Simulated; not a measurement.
# A free layer of YbAg

Aim: for YbAg, strain the sheet in its plane.

Computed with an electronic-structure code (DFT PBE+D3(BJ), scalar-relativistic, plane waves, PAW, unless a step's input says otherwise).

2 further runs of the same task are left out: 2 set aside as unsound or not needed.

### Step 1. The system as given

It takes space group Pmmn (No. 59, orthorhombic). Conventional cell: a = 4.030 Å, b = 4.325 Å, c = 34.399 Å, α = 90.00°, β = 90.00°, γ = 90.00°. Ag (site symmetry mm2) is surrounded by 5 Yb at 3.02 to 3.04 Å. Yb (site symmetry mm2) is surrounded by 5 Ag at 3.02 to 3.04 Å.

Structure file:

```
Ag Yb
1.0
     4.02994    0.00000    0.00000
     0.00000    4.32532    0.00000
     0.00000    0.00000   34.39868
Ag Yb
2 2
Direct
  0.75000 0.00170 0.44589
  0.25000 0.50170 0.55411
  0.25000 0.50170 0.46625
  0.75000 0.00170 0.53375
```

This is the layer as relaxed in an earlier run (-42771.6382 eV a cell), work function 3.54 eV.

### Step 2. +2 % Biaxial strain

The input, input.yaml:

```yaml
crystal:
  lattice:
    - [4.1105372987, 0.0, 0.0]
    - [0.0, 4.4118213983, 0.0]
    - [0.0, 0.0, 34.3986825145]
  atoms:
    - { symbol: Ag, position: [0.75, 0.0017047482, 0.4458896802] }
    - { symbol: Yb, position: [0.25, 0.5017047482, 0.4662499816] }
    - { symbol: Yb, position: [0.75, 1.0017047482, 0.5337500184] }
    - { symbol: Ag, position: [0.25, 0.5017047482, 0.5541103198] }
  periodic: [true, true, false]
basis:
  ecutwfc: 420
kpoints:
  mp_grid: { grid: [12, 10, 1] }
  band_path:
    path:
      - [0, 0, 0]
      - [0.5, 0, 0]
      - [0.5, 0.5, 0]
      - [0, 0.5, 0]
      - [0, 0, 0]
      - [0.5, 0.5, 0]
    npoints: 8
hamiltonian:
  xc: pbe
  dispersion: d3bj
scf:
  occupations: { method: gaussian, width: 0.1 }
output:
  forces: true
  stress: true
  eigenvalues: true
relax:
  adjacent_minimum: "off"
  f_tol: 0.01
  max_steps: 40
```

On the command line:

```
> dft run input.yaml --threads 4 --pin off --max-ram 10240MiB --backend cpu --events-out ev --progress --plain --runs-dir out
```

What it wrote:

```text
Warning: output.stress: scf.convergence.dr2_threshold = 1e-7 eV (the SCF's general default) is looser than the 4e-10 eV advised for a printed stress (1e-10 eV for each atom of the cell: 4). What an SCF threshold leaves in a stress goes as its square root, and in the free energy as the threshold itself, and one threshold admits the most on a small cell: of the crystals measured, under no hybrid functional and no lock of the moments, on runs that ended without the residual-converged pass, on stresses that held no estimate of that error, the worst erred by over 100 MPa in a component at 1e-7 eV an atom and by under 5 at 1e-10. Every solve of this run answers to scf.convergence.dr2_threshold, and the tensor of one is reported: a single SCF on the reported geometry and on this run's grids (its basis.xc_grid and basis.ecutrho_ratio typed), with scf.convergence.dr2_threshold at 4e-10 eV or tighter, prints it and tightens no other solve. Else set scf.convergence.dr2_threshold to 4e-10 eV or tighter. The threshold is an SCF's pass mark: one that does not reach it within its budget of iterations ends unconverged, or closes short of it on a stop that the run arms, and scf.convergence.dr2_threshold's page says what that costs each kind of run
Warning: RAYON_NUM_THREADS=4 ignored (pool sized by the plan → 4); use --threads N
Engine: dft, aarch64-unknown-linux-gnu
Pseudopotentials: kind: paw
Pseudopotential: Ag, paw, valence charge 19, recommended cutoff 420 eV (normal), Ag.paw
Pseudopotential: Yb, paw, valence charge 24, recommended cutoff 420 eV (normal), Yb.paw
Functional definition: PBE
  parameter kappa = 0.804
  parameter beta = 0.06672455060314922
  exchange = pbe_x(kappa = kappa, mu = beta*pi^2/3)
  correlation = pbe_c(beta = beta)
Crystal: 4 atoms, lattice volume = 623.819 Å³
Basis set: ecut = 420 eV, 12157 PW (Γ), exchange–correlation on 60×60×480 points (8 copies of the dense FFT grid, shifted against one another)
Bands: 52, of which v1, the nominal top of the filled ones, is band 43 counted from 1 (42 counted from 0)
Symmetry: 8 space group operations
Space group: Pmmn (ITA 59), of the structure as read, at distance tolerance 8.5e-5 Å
k-points: 42 of 120
Non-local potential: Ag, projectors of the file, l = 0: 3, l = 1: 2, l = 2: 2, l = 3: 1
Non-local potential: Yb, projectors of the file, l = 0: 3, l = 1: 2, l = 2: 2, l = 3: 3
PAW form: soft (Blöchl's): semilocal exchange-correlation on the pseudo side does not see the compensation charge
PAW one-centre angular grid: Ag, 590 points (default); XC on 64 Gauss nodes
PAW one-centre angular grid: Yb, 590 points (default); XC on 64 Gauss nodes
Initial density: superposition of atomic densities (neutral atoms: chi_scale 0, normalization atom), corrected by the library's trained network
Initial wavefunctions: pseudopotential atomic-orbital guess
Functional: x = pbe(κ = 0.804, μ = 0.2195149727645171), c = pbe(β = 0.06672455060314922)
SCF iter   1: F=—  HF=-42771.637179 eV  |F-HF|=—  |Δ(HF+E_count)|=         —  Δρ=5.75e-3  dr2=1.96e-1  ethr=1.77e-3  ⟨swp⟩=12.1  Hψ=11804  notcnv=0
preconditioner: auto → LDOS  [metal: Δε(μ)=0.044 eV  Ē_g=8.464 eV  σ=0.100 eV  W_gap=0.25  n_scr=76 (ndim 8)  ℏωp=12.1 eV  f_vac=0.782  D(μ)=1.65/eV (n_scr^D=6)  β→1.0]
SCF iter   2: F=—  HF=-42772.726194 eV  |F-HF|=—  |Δ(HF+E_count)|=    1.09e0  Δρ=7.20e-2  dr2=3.04e1  ethr=2.28e-4  ⟨swp⟩=4.1  Hψ=5764  notcnv=0  defer=123  recentre
SCF iter   3: F=—  HF=-42771.637541 eV  |F-HF|=—  |Δ(HF+E_count)|=    1.09e0  Δρ=4.65e-3  dr2=1.33e-1  ethr=2.28e-4  ⟨swp⟩=3.3  Hψ=5074  notcnv=0  defer=12
SCF iter   4: F=—  HF=-42771.627288 eV  |F-HF|=—  |Δ(HF+E_count)|=   1.03e-2  Δρ=3.27e-3  dr2=6.80e-2  ethr=1.54e-4  ⟨swp⟩=1.2  Hψ=2689  notcnv=0  defer=41
SCF iter   5: F=—  HF=-42771.622226 eV  |F-HF|=—  |Δ(HF+E_count)|=   5.06e-3  Δρ=2.04e-3  dr2=2.85e-2  ethr=7.90e-5  ⟨swp⟩=1.5  Hψ=2447  notcnv=0  defer=41
SCF iter   6: F=—  HF=-42771.619356 eV  |F-HF|=—  |Δ(HF+E_count)|=   2.87e-3  Δρ=5.92e-4  dr2=1.61e-3  ethr=3.31e-5  ⟨swp⟩=2.0  Hψ=2864  notcnv=0  defer=41
SCF iter   7: F=—  HF=-42771.621986 eV  |F-HF|=—  |Δ(HF+E_count)|=   2.63e-3  Δρ=2.44e-3  dr2=3.17e-2  ethr=1.87e-6  ⟨swp⟩=2.9  Hψ=4278  notcnv=0  defer=41
SCF iter   8: F=—  HF=-42771.619182 eV  |F-HF|=—  |Δ(HF+E_count)|=   2.80e-3  Δρ=5.68e-4  dr2=1.61e-3  ethr=1.87e-6  ⟨swp⟩=2.5  Hψ=3704  notcnv=0  defer=42
SCF iter   9: F=—  HF=-42771.619280 eV  |F-HF|=—  |Δ(HF+E_count)|=   9.83e-5  Δρ=7.99e-4  dr2=3.57e-3  ethr=1.87e-6  ⟨swp⟩=1.6  Hψ=2214  notcnv=0  defer=47
SCF iter  10: F=—  HF=-42771.619075 eV  |F-HF|=—  |Δ(HF+E_count)|=   2.05e-4  Δρ=2.63e-4  dr2=5.69e-4  ethr=1.87e-6  ⟨swp⟩=2.3  Hψ=3090  notcnv=0  defer=48
SCF iter  11: F=—  HF=-42771.619031 eV  |F-HF|=—  |Δ(HF+E_count)|=   4.39e-5  Δρ=9.52e-5  dr2=4.86e-5  ethr=6.62e-7  ⟨swp⟩=1.9  Hψ=2715  notcnv=0  defer=51
iter 12 did not close the SCF: its close was put off until two iterations running show no level that it waits for move by more than its bar (scf_convergence_deferred on its scf_iter line)
SCF iter  12: F=-42771.619035 eV  HF=-42771.619036 eV  |F-HF|=1.05e-6  |Δ(HF+E_count)|=   4.76e-6  Δρ=1.78e-5  dr2=1.59e-6  ethr=2.91e-9  ⟨swp⟩=17.9  Hψ=16273  notcnv=0
iter 13 did not close the SCF: its close was put off until two iterations running show no level that it waits for move by more than its bar (scf_convergence_deferred on its scf_iter line)
SCF iter  13: F=-42771.619035 eV  HF=-42771.619036 eV  |F-HF|=1.68e-7  |Δ(HF+E_count)|=   3.60e-7  Δρ=8.34e-6  dr2=6.29e-7  ethr=1.85e-9  ⟨swp⟩=8.6  Hψ=11152  notcnv=0
SCF iter  14: F=-42771.619036 eV  HF=-42771.619036 eV  |F-HF|=8.56e-9  |Δ(HF+E_count)|=   3.54e-8  Δρ=4.87e-6  dr2=2.05e-7  ethr=7.32e-10  ⟨swp⟩=6.3  Hψ=9022  notcnv=0
SCF 1 converged in 14 iterations: F = -42771.619036 eV  dr2 = 2.05e-7
relax step   1: F+E_penalty+E_count = -42771.61903558 eV  Δ(F+E_penalty+E_count) = +0.000e0 eV  max|allowed force component| = 9.539e-2 eV/Å  Δτ_max = 0.0000 Å  (14 SCF iters, dr2 threshold 2.50e-6 eV, accepted)
Initial density: handed on by an earlier stage of this run
Initial wavefunctions: those handed on with the density
iter 1 solved again at ethr=1.45e-5 eV; its pass at ethr=3.10e-3 eV (dr2=1.25e-2 eV) is discarded
SCF iter   1: F=—  HF=-42771.628141 eV  |F-HF|=—  |Δ(HF+E_count)|=         —  Δρ=1.29e-3  dr2=1.13e-2  ethr=1.45e-5  ⟨swp⟩=2.9  Hψ=7456  notcnv=0  defer=111
preconditioner: auto → LDOS  [metal: Δε(μ)=0.040 eV  Ē_g=8.414 eV  σ=0.100 eV  W_gap=0.22  n_scr=76 (ndim 8)  ℏωp=12.1 eV  f_vac=0.783  D(μ)=2.23/eV (n_scr^D=8)  β→1.0]
SCF iter   2: F=—  HF=-42771.634959 eV  |F-HF|=—  |Δ(HF+E_count)|=   6.82e-3  Δρ=2.62e-3  dr2=5.73e-2  ethr=1.32e-5  ⟨swp⟩=3.0  Hψ=4931  notcnv=0  defer=111  recentre
SCF iter   3: F=—  HF=-42771.625779 eV  |F-HF|=—  |Δ(HF+E_count)|=   9.18e-3  Δρ=8.55e-4  dr2=4.37e-3  ethr=1.32e-5  ⟨swp⟩=2.6  Hψ=4463  notcnv=0  defer=111
SCF iter   4: F=—  HF=-42771.625323 eV  |F-HF|=—  |Δ(HF+E_count)|=   4.55e-4  Δρ=2.96e-4  dr2=4.51e-4  ethr=5.08e-6  ⟨swp⟩=2.1  Hψ=3587  notcnv=0  defer=111
SCF iter   5: F=—  HF=-42771.625348 eV  |F-HF|=—  |Δ(HF+E_count)|=   2.51e-5  Δρ=1.44e-4  dr2=1.48e-4  ethr=5.25e-7  ⟨swp⟩=3.0  Hψ=4198  notcnv=0  defer=111
SCF iter   6: F=—  HF=-42771.625334 eV  |F-HF|=—  |Δ(HF+E_count)|=   1.42e-5  Δρ=3.92e-5  dr2=1.62e-5  ethr=1.72e-7  ⟨swp⟩=2.5  Hψ=3140  notcnv=0  defer=111
SCF iter   7: F=—  HF=-42771.625335 eV  |F-HF|=—  |Δ(HF+E_count)|=   1.39e-6  Δρ=4.12e-5  dr2=1.00e-5  ethr=1.88e-8  ⟨swp⟩=2.7  Hψ=3954  notcnv=0  defer=111
SCF iter   8: F=—  HF=-42771.625335 eV  |F-HF|=—  |Δ(HF+E_count)|=   7.65e-7  Δρ=1.36e-5  dr2=1.08e-6  ethr=1.17e-8  ⟨swp⟩=2.4  Hψ=3343  notcnv=0  defer=111
SCF iter   9: F=-42771.625335 eV  HF=-42771.625335 eV  |F-HF|=1.04e-7  |Δ(HF+E_count)|=   2.38e-7  Δρ=4.59e-6  dr2=1.33e-7  ethr=6.61e-10  ⟨swp⟩=18.7  Hψ=13650  notcnv=0
SCF 2 converged in 9 iterations: F = -42771.625335 eV  dr2 = 1.33e-7
relax step   2: F+E_penalty+E_count = -42771.62533484 eV  Δ(F+E_penalty+E_count) = -6.299e-3 eV  max|allowed force component| = 2.493e-2 eV/Å  Δτ_max = 0.0444 Å  (9 SCF iters, dr2 threshold 5.69e-7 eV, accepted)
SCF iter   1: F=—  HF=-42771.626089 eV  |F-HF|=—  |Δ(HF+E_count)|=         —  Δρ=4.45e-4  dr2=1.34e-3  ethr=1.62e-5  ⟨swp⟩=2.9  Hψ=4661  notcnv=0  defer=110
preconditioner: auto → LDOS  [metal: Δε(μ)=0.040 eV  Ē_g=8.418 eV  σ=0.100 eV  W_gap=0.22  n_scr=76 (ndim 8)  ℏωp=12.1 eV  f_vac=0.784  D(μ)=2.29/eV (n_scr^D=8)  β→1.0]
SCF iter   2: F=—  HF=-42771.626828 eV  |F-HF|=—  |Δ(HF+E_count)|=   7.38e-4  Δρ=8.47e-4  dr2=6.26e-3  ethr=1.55e-6  ⟨swp⟩=3.0  Hψ=5139  notcnv=0  defer=110
SCF iter   3: F=—  HF=-42771.625889 eV  |F-HF|=—  |Δ(HF+E_count)|=   9.38e-4  Δρ=4.87e-4  dr2=1.32e-3  ethr=1.55e-6  ⟨swp⟩=2.6  Hψ=4154  notcnv=0  defer=110
SCF iter   4: F=—  HF=-42771.625766 eV  |F-HF|=—  |Δ(HF+E_count)|=   1.24e-4  Δρ=1.60e-4  dr2=1.41e-4  ethr=1.54e-6  ⟨swp⟩=2.0  Hψ=2772  notcnv=0  defer=110
SCF iter   5: F=—  HF=-42771.625753 eV  |F-HF|=—  |Δ(HF+E_count)|=   1.32e-5  Δρ=3.25e-5  dr2=6.61e-6  ethr=1.64e-7  ⟨swp⟩=3.2  Hψ=4222  notcnv=0  defer=110
SCF iter   6: F=—  HF=-42771.625795 eV  |F-HF|=—  |Δ(HF+E_count)|=   4.28e-5  Δρ=1.77e-5  dr2=2.36e-6  ethr=7.69e-9  ⟨swp⟩=2.8  Hψ=4379  notcnv=0  defer=110
SCF iter   7: F=—  HF=-42771.625795 eV  |F-HF|=—  |Δ(HF+E_count)|=   7.73e-9  Δρ=1.72e-5  dr2=1.76e-6  ethr=2.74e-9  ⟨swp⟩=2.7  Hψ=3447  notcnv=0  defer=110
SCF iter   8: F=—  HF=-42771.625795 eV  |F-HF|=—  |Δ(HF+E_count)|=   1.21e-7  Δρ=5.52e-6  dr2=1.67e-7  ethr=2.05e-9  ⟨swp⟩=2.3  Hψ=3482  notcnv=0  defer=110
iter 9 did not close the SCF: its close was put off until two iterations running show no level that it waits for move by more than its bar (scf_convergence_deferred on its scf_iter line)
SCF iter   9: F=-42771.625795 eV  HF=-42771.625795 eV  |F-HF|=2.22e-8  |Δ(HF+E_count)|=   3.13e-8  Δρ=8.52e-7  dr2=4.77e-9  ethr=1.16e-10  ⟨swp⟩=17.0  Hψ=12999  notcnv=0
iter 10 did not close the SCF: its close was put off until two iterations running show no level that it waits for move by more than its bar (scf_convergence_deferred on its scf_iter line)
SCF iter  10: F=-42771.625795 eV  HF=-42771.625795 eV  |F-HF|=4.25e-8  |Δ(HF+E_count)|=   2.71e-8  Δρ=2.27e-6  dr2=3.07e-8  ethr=5.54e-12  ⟨swp⟩=5.4  Hψ=9838  notcnv=0
SCF iter  11: F=-42771.625795 eV  HF=-42771.625795 eV  |F-HF|=4.07e-10  |Δ(HF+E_count)|=   1.20e-9  Δρ=4.56e-7  dr2=1.38e-9  ethr=5.54e-12  ⟨swp⟩=3.4  Hψ=7002  notcnv=0
SCF 3 converged in 11 iterations: F = -42771.625795 eV  dr2 = 1.38e-9
relax step   3: F+E_penalty+E_count = -42771.62579531 eV  Δ(F+E_penalty+E_count) = -4.605e-4 eV  max|allowed force component| = 1.659e-3 eV/Å  Δτ_max = 0.0158 Å  (11 SCF iters, accepted)
NSCF: frozen V_eff on 41 k-points
SCF converged after 11 iterations
Free energy (F): -42771.625795 eV
Harris-Foulkes:  -42771.625795 eV  (|F-HF|=4.07e-10)
Internal energy: -42771.614197 eV  (E = F + TS)
E sigma→0 (E₀):  -42771.619996 eV
Entropy (-TS):   -0.011598 eV (-2.899 meV/atom)
Fermi energy:    -3.410836 eV
--- Per-component energies (eV) ---
  E_band       = -1949.370004
  E_kinetic    = 1762.110210
  E_local      = -269275.155709  (includes V_loc(G=0)·N_el)
  E_nonlocal   = 1264.500042
  E_hartree    = 132884.515495
  E_xc         = -694.423337
  E_vxc        = -873.601906  (∫ρ·V_xc dr)
  E_paw        = -22515.270275  (= ΣΔE_a)
  E_vpaw       = -596.245940  (= ΣTr[D̂ρ^β])
  E_aug_tail   = 0.000628  (compensation charges beyond the density's cutoff)
  E_ewald      = 113803.027400
  E_disp       = -0.918650  (pairwise vdW)
  E_smearing   = -0.011598  (= −TS)
  E_closure    = 0.000000  (closes the sum)
  Σ components = -42771.625795   (vs F -42771.625795, Δ=0.00e0)
--- Forces (eV/Å), atoms counted from 1 ---
  atom   1  Ag     0.00000000    -0.00000000    -0.00020036
  atom   2  Yb     0.00000000    -0.00000000    -0.00165877
  atom   3  Yb     0.00000000     0.00000000     0.00165877
  atom   4  Ag     0.00000000     0.00000000     0.00020036
  max |Σ_I F_I| component: 5.42e-20 eV/Å
--- 2D stress c σ (N/m, compression-positive) ---
       -0.839274      -0.000000       0.000000
       -0.000000      -0.898625      -0.000000
        0.000000       0.000000       0.000000
  P = ½ c Tr σ = -0.8689 N/m
--- Band table (eV; the first three rows and the last of 42) ---
  k-point 0: bands = ["-95.8770", "-95.8770", "-59.3631", "-59.3630", "-59.3404", "-59.3404", "-59.3328", "-59.3326", "-55.0374", "-55.0310", "-27.5267", "-27.4470", "-27.4443", "-27.4236", "-27.3796", "-27.3685", "-8.8253", "-8.5747", "-8.5189", "-8.4781", "-8.4280", "-8.3852", "-8.2511", "-8.2417", "-8.1723", "-8.1401", "-8.0885", "-6.8354", "-3.8125", "-3.7647", "-3.7548", "-3.7505", "-3.7477", "-3.7396", "-3.7277", "-3.7232", "-3.6990", "-3.6937", "-3.6885", "-3.6811", "-3.6780", "-3.6640", "-3.3538", "-2.9325", "-2.0820", "-0.6726 (-0.6726°)", "-0.3804 (-0.3804°)", "-0.3532 (-0.3532°)", "-0.1455 (-0.1455°)", "-0.1228 (-0.1404°)", "-0.1022", "0.2976"]
  k-point 1: bands = ["-95.8770", "-95.8770", "-59.3631", "-59.3631", "-59.3404", "-59.3404", "-59.3328", "-59.3326", "-55.0372", "-55.0311", "-27.5260", "-27.4635", "-27.4312", "-27.4224", "-27.3830", "-27.3699", "-8.7350", "-8.5496", "-8.5026", "-8.4596", "-8.4152", "-8.3764", "-8.2546", "-8.2496", "-8.1687", "-8.1247", "-8.0901", "-6.7675", "-3.8066", "-3.7666", "-3.7607", "-3.7524", "-3.7459", "-3.7366", "-3.7268", "-3.7255", "-3.6951", "-3.6933", "-3.6921", "-3.6808", "-3.6791", "-3.6657", "-3.3238", "-2.9358", "-2.2551", "-1.0569 (-1.0569°)", "-0.6167 (-0.6168°)", "-0.1669", "-0.1132", "-0.1089", "-0.0697", "0.0927"]
  k-point 2: bands = ["-95.8770", "-95.8770", "-59.3632", "-59.3632", "-59.3404", "-59.3404", "-59.3328", "-59.3326", "-55.0365", "-55.0313", "-27.5243", "-27.4823", "-27.4213", "-27.4189", "-27.3917", "-27.3743", "-8.5200", "-8.4882", "-8.4631", "-8.4021", "-8.3800", "-8.3513", "-8.2715", "-8.2590", "-8.1604", "-8.0960", "-8.0341", "-6.5576", "-3.8079", "-3.8060", "-3.7645", "-3.7488", "-3.7410", "-3.7302", "-3.7277", "-3.7198", "-3.7003", "-3.6985", "-3.6873", "-3.6824", "-3.6795", "-3.6709", "-3.2766", "-3.2334", "-2.4110", "-1.7963", "-0.6952 (-0.6952°)", "-0.6456 (-0.6456°)", "-0.3654 (-0.3654°)", "-0.2694 (-0.2696°)", "-0.0802", "0.2938"]
  k-point 41: bands = ["-95.8770", "-95.8770", "-59.3632", "-59.3632", "-59.3411", "-59.3411", "-59.3327", "-59.3327", "-55.0326", "-55.0326", "-27.4914", "-27.4914", "-27.4771", "-27.4771", "-27.4029", "-27.4029", "-8.5456", "-8.5456", "-8.3751", "-8.3751", "-8.2329", "-8.2329", "-8.1762", "-8.1762", "-8.0124", "-8.0124", "-5.6462", "-5.6462", "-3.7704", "-3.7704", "-3.7427", "-3.7427", "-3.7400", "-3.7400", "-3.7173", "-3.7173", "-3.7050", "-3.7050", "-3.6899", "-3.6899", "-3.6771", "-3.6771", "-3.1946", "-3.1946", "-2.6340", "-2.6340", "-1.7182", "-1.7182", "-1.1116", "-1.1116", "0.5795", "0.5795"]
  ° read free of the cell's end (the report's vacuum.weakly_bound_levels)
--- Relaxed structure (3 steps of the walk, 3 accepted, 0 SCFs on fresh bases) ---
  F+E_penalty+E_count = -42771.62579531 eV   max|allowed force component| = 1.659e-3 eV/Å
  cell:  # Å, volume = 623.8186 Å³
    - [4.1105372987, 0.0, 0.0]
    - [0.0, 4.4118213983, 0.0]
    - [0.0, 0.0, 34.3986825145]
  atoms:
    - { symbol: Ag, position: [0.7500000000000001, 0.0017047482000000008, 0.4476372283473857] }
    - { symbol: Yb, position: [0.25000000000000006, 0.5017047482, 0.4653528417213171] }
    - { symbol: Yb, position: [0.7500000000000001, 1.0017047482, 0.534647158278683] }
    - { symbol: Ag, position: [0.25000000000000006, 0.5017047482, 0.5523627716526145] }
```

Wall time 90 s (4 threads of Arm Neoverse V2, shared host); peak memory 1.6 GiB.

The steps of the relaxation:

```
step  energy from step 1 (eV/cell)  largest force component (eV/Å)
   1                        0.0000                          0.0954
   2                       -0.0063                          0.0249
   3                       -0.0068                          0.0017
```

Step 1 is the start.

Along c the cell is not periodic, so the sheet has no images above or below.

This gives work function 3.41 eV.

From bands.tsv, the levels nearest the Fermi level at the path's corners, in eV from the Fermi level:

```
point  band 40  band 41  band 42  band 43  band 44  band 45  band 46  band 47
    Γ    -0.27    -0.27    -0.25     0.06     0.48     1.33     2.74     3.03
    X    -0.29    -0.28    -0.28    -0.27    -0.27     1.46     1.46     1.46
    S    -0.28    -0.27    -0.27     0.22     0.22     0.78     0.78     1.69
    Y    -0.29    -0.27    -0.27    -0.27    -0.27     1.28     1.28     2.09
    Γ    -0.27    -0.27    -0.25     0.06     0.48     1.33     2.74     3.03
    S    -0.28    -0.27    -0.27     0.22     0.22     0.78     0.78     1.69
```

### Step 3. Changed: symmetry.detect false

input.yaml: that of step 2 with these lines changed.

```diff
@@ -11,2 +11,3 @@
   periodic: [true, true, false]
+  symmetry: { detect: false }
 basis:
@@ -15,11 +16,2 @@
   mp_grid: { grid: [12, 10, 1] }
-  band_path:
-    path:
-      - [0, 0, 0]
-      - [0.5, 0, 0]
-      - [0.5, 0.5, 0]
-      - [0, 0.5, 0]
-      - [0, 0, 0]
-      - [0.5, 0.5, 0]
-    npoints: 8
 hamiltonian:
@@ -31,4 +23,4 @@
   forces: true
+  eigenvalues: true
   stress: true
-  eigenvalues: true
 relax:
```

On the command line:

```
> dft run input.yaml --threads 4 --pin off --max-ram 10240MiB --backend cpu --events-out ev --progress --plain --runs-dir out
```

What it wrote, shortened:

```text
Warning: output.stress: scf.convergence.dr2_threshold = 1e-7 eV (the SCF's general default) is looser than the 4e-10 eV advised for a printed stress (1e-10 eV for each atom of the cell: 4). What an SCF threshold leaves in a stress goes as its square root, and in the free energy as the [...]
Warning: RAYON_NUM_THREADS=4 ignored (pool sized by the plan → 4); use --threads N
the start keeps a symmetry that the run doesn't impose, so 4 atoms are moved at random by 1.00e-2 Å, to let the relaxation leave a saddle point. relax.escape_saddle: false keeps them in place
[...]
[... 4 set-up lines as earlier in the session ...]
[...]
Crystal: 4 atoms, lattice volume = 623.819 Å³
Basis set: ecut = 420 eV, 12157 PW (Γ), exchange–correlation on 60×60×480 points (8 copies of the dense FFT grid, shifted against one another)
Bands: 52, of which v1, the nominal top of the filled ones, is band 43 counted from 1 (42 counted from 0)
Symmetry: 1 space group operations
k-points: 62 of 120 (time reversal used)
[...]
WARN: the relaxation ended near the 8 symmetry operations of its rattled start. A stable structure does so, and so can a saddle point along a move or strain that wasn't checked. `relax.random_displacement` or `relax.escape_saddle: true` tries the moves, and a distorted `crystal.lattice` a strain
[...]
E sigma→0 (E₀):  -42771.619987 eV
Entropy (-TS):   -0.011608 eV (-2.902 meV/atom)
Fermi energy:    -3.410405 eV
[...]
--- Forces (eV/Å), atoms counted from 1 ---
  atom   1  Ag     0.00099031    -0.00037604     0.00062718
  atom   2  Yb    -0.00244187    -0.00136694     0.00171727
  atom   3  Yb     0.00222725     0.00249817    -0.00151602
  atom   4  Ag    -0.00077535    -0.00075595    -0.00082155
[...]
--- 2D stress c σ (N/m, compression-positive) ---
       -0.836938       0.000010       0.000000
        0.000010      -0.896736       0.000000
        0.000000       0.000000       0.000000
  P = ½ c Tr σ = -0.8668 N/m
--- Band table (eV; the first three rows and the last of 62) ---
[...]
  ° read free of the cell's end (the report's vacuum.weakly_bound_levels)
--- Relaxed structure (3 steps of the walk, 3 accepted, 0 SCFs on fresh bases) ---
  F+E_penalty+E_count = -42771.62579121 eV   max|allowed force component| = 2.498e-3 eV/Å
  cell:  # Å, volume = 623.8186 Å³
    - [4.1105372987, 0.0, 0.0]
    - [0.0, 4.4118213983, 0.0]
    - [0.0, 0.0, 34.3986825145]
  atoms:
    - { symbol: Ag, position: [0.7501686333712121, 0.002756529232931392, 0.44774040412678645] }
    - { symbol: Yb, position: [0.25027237595991564, 0.5027366266034912, 0.4654192215527338] }
    - { symbol: Yb, position: [0.749698985820533, 1.0022061961065312, 0.534771940180295] }
    - { symbol: Ag, position: [0.24978150797206852, 0.5022805850447584, 0.5524534958886544] }
```

It took 3.5 min on 4 threads of Arm Neoverse V2, shared host; peak memory 1.9 GiB.

| run | ending | energy change | gap (eV) | force (eV/Å) | cycles | time |
| --- | --- | --- | --- | --- | --- | --- |
| step 2 | converged | 0 | 0.00 | 0.00 | - | 90 s |
| variant | converged | 0.0 meV/atom | 0.00 | 0.00 | - | 3.5 min |

Same state: the changed use of symmetry leaves the energy within 0.5 meV/atom.

(Continued in part 2 of 2.)
